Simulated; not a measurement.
An input:

```yaml
crystal:
  lattice:
    - [0.0, 2.5501213059, 2.5501213059]
    - [2.5501213059, 0.0, 2.5501213059]
    - [2.5501213059, 2.5501213059, 0.0]
  atoms:
    - { symbol: Ni, position: [0.125, 0.125, 0.125], spin: -0.845 }
    - { symbol: Ni, position: [0.875, 0.875, 0.875], spin: -0.845 }
hamiltonian:
  xc: pbe
  pseudopotentials:
    kind: paw
    paw:
      Ni: "pseudopotentials/Ni.paw"
basis:
  ecutwfc: 420
  fft_grid_basis: typed
kpoints:
  mp_grid: { grid: [17, 17, 17], shift: [0, 0, 0] }
magnetization:
  spin_polarized: true
scf:
  occupations: { method: fermi_dirac, width: 0.05 }
```

Terminal output

```
Engine: dft, x86_64-unknown-linux-gnu
Pseudopotentials: kind: paw
Pseudopotential: Ni, paw, valence charge 18, recommended cutoff 420 eV (normal) 
Functional definition: PBE
  parameter kappa = 0.804
  parameter beta = 0.06672455060314922
  exchange = pbe_x(kappa = kappa, mu = beta*pi^2/3)
  correlation = pbe_c(beta = beta)
Crystal: 2 atoms, lattice volume = 33.167 Å³
Basis set: ecut = 420 eV, 645 PW (Γ)
Bands: 23, of which v1, the nominal top of the filled ones, is band 18 counted from 1 (17 counted from 0)
Symmetry: 48 space group operations
Space group: Fd-3m (ITA 227), of the structure as read, at distance tolerance 3.2e-5 Å
Magnetic group: BNS 227.128 (UNI 1630), of the structure as read, at distance tolerance 3.2e-5 Å
k-points: 165 of 4913
Non-local potential: Ni, projectors of the file, l = 0: 3, l = 1: 2, l = 2: 3, l = 3: 1
PAW form: soft (Blöchl's): semilocal exchange-correlation on the pseudo side does not see the compensation charge
PAW one-centre angular grid: Ni, 590 points (default); XC on 64 Gauss nodes
Initial density: superposition of atomic densities (chi_scale 0.1, normalization cell)
Starting moments: Σ|m| = 1.69 μB on 2 of 2 sites
Initial wavefunctions: pseudopotential atomic-orbital guess
Functional: x = pbe(κ = 0.804, μ = 0.2195149727645171), c = pbe(β = 0.06672455060314922)
iter 1 solved again at ethr=4.35e-4 eV; its pass at ethr=3.10e-3 eV (dr2=1.57e-1 eV) is discarded
SCF iter   1: F=—  HF=-11674.760214 eV  |F-HF|=—  |Δ(HF+E_count)|=         —  Δρ=4.05e-2 (↑4.05e-2 ↓3.47e-2)  dr2=1.59e-1  dr2_m=3.74e-1  M=-1.943 μB ∫|m|=2.049 μB  β_m=0.30  ethr=4.35e-4  ⟨swp⟩=1.0  Hψ=39569  notcnv=0
Mixer restart at iter 1: flushing history
spin=Collinear: Kerker preconditioning applied to the charge; magnetization (m = ρ↑ − ρ↓) channel mixes plain (no charge-response kernel on spin).
SCF iter   2: F=—  HF=-11675.407397 eV  |F-HF|=—  |Δ(HF+E_count)|=   6.47e-1  Δρ=3.15e-2 (↑1.31e-2 ↓3.15e-2)  dr2=3.14e-1  dr2_m=9.21e-2  M=-1.802 μB ∫|m|=1.932 μB  β_m=0.47  ethr=4.35e-4  ⟨swp⟩=2.0  Hψ=8728  notcnv=0
SCF iter   3: F=—  HF=-11676.379354 eV  |F-HF|=—  |Δ(HF+E_count)|=   9.72e-1  Δρ=1.74e-2 (↑1.17e-2 ↓1.74e-2)  dr2=2.79e-1  dr2_m=7.42e-3  M=-1.706 μB ∫|m|=1.862 μB  β_m=0.74  ethr=4.35e-4  ⟨swp⟩=3.0  Hψ=12943  notcnv=0
SCF iter   4: F=—  HF=-11677.089359 eV  |F-HF|=—  |Δ(HF+E_count)|=   7.10e-1  Δρ=2.65e-2 (↑2.65e-2 ↓1.39e-2)  dr2=4.34e-1  dr2_m=1.34e-2  M=-1.567 μB ∫|m|=1.745 μB  β_m=0.74  ethr=4.35e-4  ⟨swp⟩=3.0  Hψ=12075  notcnv=0
SCF iter   5: F=—  HF=-11677.029696 eV  |F-HF|=—  |Δ(HF+E_count)|=   5.97e-2  Δρ=8.46e-3 (↑8.46e-3 ↓7.93e-3)  dr2=3.90e-2  dr2_m=7.34e-5  M=-1.590 μB ∫|m|=1.780 μB  β_m=0.87  ethr=4.35e-4  ⟨swp⟩=3.5  Hψ=16506  notcnv=0
SCF iter   6: F=—  HF=-11677.050199 eV  |F-HF|=—  |Δ(HF+E_count)|=   2.05e-2  Δρ=2.12e-3 (↑1.34e-3 ↓2.12e-3)  dr2=5.85e-3  dr2_m=8.17e-5  M=-1.595 μB ∫|m|=1.785 μB  β_m=0.91  ethr=1.08e-4  ⟨swp⟩=2.1  Hψ=14549  notcnv=0  defer=5
SCF iter   7: F=—  HF=-11677.049331 eV  |F-HF|=—  |Δ(HF+E_count)|=   8.68e-4  Δρ=1.47e-3 (↑1.47e-3 ↓5.73e-4)  dr2=3.79e-4  dr2_m=2.39e-4  M=-1.601 μB ∫|m|=1.793 μB  β_m=0.95  ethr=1.62e-5  ⟨swp⟩=2.1  Hψ=11299  notcnv=0  defer=5
SCF iter   8: F=—  HF=-11677.049401 eV  |F-HF|=—  |Δ(HF+E_count)|=   6.99e-5  Δρ=7.71e-4 (↑7.71e-4 ↓1.90e-4)  dr2=9.76e-5  dr2_m=5.33e-5  M=-1.602 μB ∫|m|=1.795 μB  β_m=0.98  ethr=1.05e-6  ⟨swp⟩=2.5  Hψ=11329  notcnv=0  defer=5
SCF iter   9: F=—  HF=-11677.049405 eV  |F-HF|=—  |Δ(HF+E_count)|=   3.87e-6  Δρ=7.50e-5 (↑5.36e-5 ↓7.50e-5)  dr2=1.06e-6  dr2_m=1.15e-6  M=-1.602 μB ∫|m|=1.796 μB  β_m=0.99  ethr=2.71e-7  ⟨swp⟩=2.2  Hψ=10683  notcnv=0  defer=5
SCF iter  10: F=—  HF=-11677.049405 eV  |F-HF|=—  |Δ(HF+E_count)|=   2.17e-7  Δρ=8.17e-6 (↑8.17e-6 ↓5.18e-6)  dr2=4.68e-9  dr2_m=1.23e-8  M=-1.602 μB ∫|m|=1.796 μB  β_m=0.99  ethr=2.93e-9  ⟨swp⟩=2.0  Hψ=11475  notcnv=0  defer=5
SCF iter  11: F=-11677.049405 eV  HF=-11677.049405 eV  |F-HF|=3.64e-11  |Δ(HF+E_count)|=   4.84e-9  Δρ=1.15e-6 (↑1.15e-6 ↓3.28e-7)  dr2=2.96e-10  dr2_m=1.02e-10  M=-1.602 μB ∫|m|=1.796 μB  ethr=1.30e-11  ⟨swp⟩=1.3  Hψ=22001  notcnv=0
SCF 1 converged in 11 iterations: F = -11677.049405 eV  dr2 = 2.96e-10
SCF converged after 11 iterations
Magnetization: -1.6022 μB (17.1989 up, 18.8011 down)
Absolute magnetization: 1.7974 μB (∫|ρ↑−ρ↓|, with the PAW one-centre terms)
Spin contamination: 0.0216 ħ² per cell (⟨S²⟩ above its minimum at these occupations)
Per-site moments (μB) at R_I (Å): [(-0.8390416721563073, 0.9109938063770556), (-0.8390416721563069, 0.9109938063770556)]
Free energy (F): -11677.049405 eV
Harris-Foulkes:  -11677.049405 eV  (|F-HF|=3.64e-11)
Internal energy: -11677.020557 eV  (E = F + TS)
E sigma→0 (E₀):  -11677.034981 eV
Entropy (-TS):   -0.028848 eV (-14.424 meV/atom)
Fermi energy:    10.449021 eV
--- Per-component energies (eV) ---
  E_band       = -844.879509
  E_kinetic    = 562.658739
  E_local      = -8906.777327  (includes V_loc(G=0)·N_el)
  E_nonlocal   = 1277.755771
  E_hartree    = 3747.738277
  E_xc         = -165.965854
  E_vxc        = -213.692062  (∫ρ·V_xc dr)
  E_paw        = -3264.817544  (= ΣΔE_a)
  E_vpaw       = -1060.304340  (= ΣTr[D̂ρ^β])
  E_aug_tail   = 0.001244  (compensation charges beyond the density's cutoff)
  E_ewald      = -4927.613863
  E_smearing   = -0.028848  (= −TS)
  E_closure    = 0.000000  (closes the sum)
  Σ components = -11677.049405   (vs F -11677.049405, Δ=0.00e0)
```

The run behind this (2 atoms in its input) needed 32 s of wall time on one thread (processor not recorded). The program was a development build.
